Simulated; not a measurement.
NaH (rocksalt), relaxed with r2SCAN, was run under altered settings. All numbers are computed, without spin polarisation but where a row says otherwise.

```yaml
crystal:
  lattice:
    - [0.00000, 2.39751, 2.39751]
    - [2.39751, 0.00000, 2.39751]
    - [2.39751, 2.39751, 0.00000]
  atoms:
    - { symbol: Na, position: [0.00000, 0.00000, 0.00000] }
    - { symbol: H, position: [0.50000, 0.50000, 0.50000] }
```

The base run's other keys:
```yaml
kpoints:
  mp_grid: { grid: [4, 4, 4] }
hamiltonian:
  xc: hse06
scf:
  occupations: { method: fixed }
  n_extra_bands: 4
```

It takes 10 iterations with 537 plane waves at 420 eV and 8 k points, and leaves a mean stress of +0.15 GPa. The gap over this mesh is 4.849 eV.

Outcomes, with energy and stress as changes against the base:
```tsv
setting	outcome	ΔF (meV/atom)	Δ mean stress (GPa)	gap on the mesh (eV)	iterations
PBE hybrid, exx coeff 0.1, omega 0.2078 1/Å	converged	–	+0.2	4.215	9
PBE hybrid, exx coeff 0.75, omega 0.5 1/Å	converged	–	-0.6	5.352	16
scf.exx.max_outer_iter: 2	converged	0.0	0.0	4.849	12
PBE hybrid, exx coeff 1.0, omega 0.3 1/Å	converged	–	-1.1	7.313	17
scf.mixing.preconditioner: resta	converged	0.0	0.0	4.849	10
scf.occupations: gaussian 0.5	converged	0.0	0.0	4.849	10
```
A dash marks a value that wasn't obtained or can't be compared. Stress is positive in compression.

- PBE hybrid, exx coeff 0.1, omega 0.2078 1/Å. That is 10 % exact exchange, screened with ω = 0.2078 1/Å, against HSE06's 25 % screened at 0.208 1/Å. The mean stress moves by +0.2 GPa and the gap on the mesh by -0.634 eV (to 4.215). Totals of different functionals aren't comparable.
- PBE hybrid, exx coeff 0.75, omega 0.5 1/Å. That is 75 % exact exchange, screened with ω = 0.5 1/Å, against HSE06's 25 % screened at 0.208 1/Å. The mean stress moves by -0.6 GPa and the gap on the mesh by +0.502 eV (to 5.352). Totals of different functionals aren't comparable.
- PBE hybrid, exx coeff 1.0, omega 0.3 1/Å. That is 100 % exact exchange, screened with ω = 0.3 1/Å, against HSE06's 25 % screened at 0.208 1/Å. The mean stress moves by -1.1 GPa and the gap on the mesh by +2.463 eV (to 7.313). Totals of different functionals aren't comparable.

Within 1 meV an atom, 0.1 GPa and 0.005 eV of the base stay: scf.exx.max_outer_iter: 2; scf.mixing.preconditioner: resta; scf.occupations: gaussian 0.5.

The stress of a hybrid is loosely converged in these runs.

The meshes of the hybrids are coarse, so their gaps aren't converged to the digits shown.

Time and hardware: 7 timed runs behind this (inputs of 2 atoms) took 1.7 to 2.3 s of wall time each (median 1.9 s), on 4 threads (processor not recorded). Of these: HSE06 single point, 1.9 s. Launch command: `dft run input.yaml --threads 4 --pin off --max-ram 3686MiB --backend cpu --events-out ev --progress --plain --runs-dir out`. The program was a development build.
